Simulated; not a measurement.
A relaxed cell of Ta3TiN4 is given with its symmetry left out. The cell was found from a structure generator's guess, not taken from experiment.

All numbers below come from DFT PBE, scalar-relativistic, plane waves, PAW. Cutoff 420 eV, Γ-centred mesh, Gaussian smearing, collinear spin.

```
Ti Ta N
1.0
     2.92358    0.00000    0.00000
    -1.46179    2.53190    0.00000
     0.00000    0.00000   11.52598
Ti Ta N
1 3 4
Cartesian
  0.0000 0.0000 5.7630
  0.0000 0.0000 0.0000
  0.0000 0.0000 2.9565
  0.0000 0.0000 8.5695
  0.0000 1.6879 1.4623
  0.0000 1.6879 7.1246
  1.4618 0.8440 4.4014
  1.4618 0.8440 10.0637
```

Formation energies are uncorrected and refer to the elements' standard structures at the same level (N₂ as a molecule).

Problem. Find its symmetry and describe it.

Solution. P-3m1 (No. 164). Conventional cell: a = 2.924 Å, c = 11.526 Å. Ti is surrounded by 6 N at 2.17 Å, 2 Ta at 2.81 Å and 6 Ti at 2.92 Å; Ta on a site of symmetry -3m has 6 N at 2.23 Å and 8 Ta at 2.92–2.96 Å; Ta on a site of symmetry 3m is surrounded by 6 N at 2.22–2.25 Å, 1 Ti at 2.81 Å and 7 Ta at 2.92–2.96 Å; N on its first site has 6 Ta at 2.23–2.25 Å; 1 more site not described.

Problem. What is its formation energy per atom?

Solution. −1.04 eV/atom.

Problem. Is it a metal?

Solution. Yes, bands cross the Fermi level on the 12×12×4 mesh.

Problem. Which magnetic moments does it keep?

Solution. 0.00 μB per atom net, the space between the atoms included; by site: all under 0.1 μB.

The last run used collinear spin, a 12×12×4 mesh (in the run's order of axes) for its 8-atom cell and Gaussian smearing of 0.10 eV. Spin–orbit coupling, which can matter for Ta, is left out. A structure relaxed within its symmetry needn't be a true minimum. Another cell of Ta3TiN4 relaxed alike but without spin, in P-6m2, lies 139 meV/atom lower, so this cell isn't the stable form at this level.

Wall-clock times with 8 atoms in the input, where recorded: PBE single point, 41 s; PBE cell relaxation (3 runs), 3.1 to 6.2 min each. They ran on one thread of Intel Xeon at 2.5 GHz (Skylake/Cascade Lake). Launch command: `dft run input.yaml --threads 1 --pin off --max-ram 2560MiB --backend cpu --events-out ev --progress --plain --runs-dir out`. This isn't a like-for-like benchmark. The hosts were shared with other jobs. The program was a development build.
